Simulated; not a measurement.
## Structure relaxation of Hf3W

These are results of DFT PBE, scalar-relativistic, plane waves, PAW, not measurements. Cutoff 420 eV, Γ-centred k mesh, Gaussian smearing, no spin polarisation in the final step.

A relaxed cell is given with its space group left out.

```
Hf W
1.0
     0.00000    3.42904    3.42904
     3.42904    0.00000    3.42904
     3.42904    3.42904    0.00000
Hf W
3 1
Direct
  0.50000 0.50000 0.50000
  0.25000 0.25000 0.25000
  0.75000 0.75000 0.75000
  0.00000 0.00000 0.00000
```

Formation energies are uncorrected and refer to the elements' standard structures at the same level.

(1) What space group does it have?

(2) How far does it lie from the elements in energy?

(3) Is it a metal?

Answers

(1) Fm-3m (No. 225). Conventional cell: a = 6.858 Å. Hf on Wyckoff site b (1 atom of the primitive cell) has 8 Hf at 2.97 Å and 6 W at 3.43 Å; Hf on Wyckoff site c (2 atoms of the primitive cell) has 4 Hf at 2.97 Å, 4 W at 2.97 Å and 6 Hf at 3.43 Å; W is coordinated by 8 Hf at 2.97 Å and 6 Hf at 3.43 Å.

(2) 0.19 eV/atom.

(3) Yes, bands cross the Fermi level on the 12×12×12 mesh.

The final run used a 12×12×12 mesh on its 4-atom cell and 0.10 eV smearing. For metals, differences of a few meV/atom aren't resolved. Spin–orbit coupling is left out. The cell came from a trial start, so Hf3W may not exist in this structure.

Cost: 3 runs of about 0.92 core-minutes in all, on Intel Xeon 6975P-C (Granite Rapids) (shared hosts).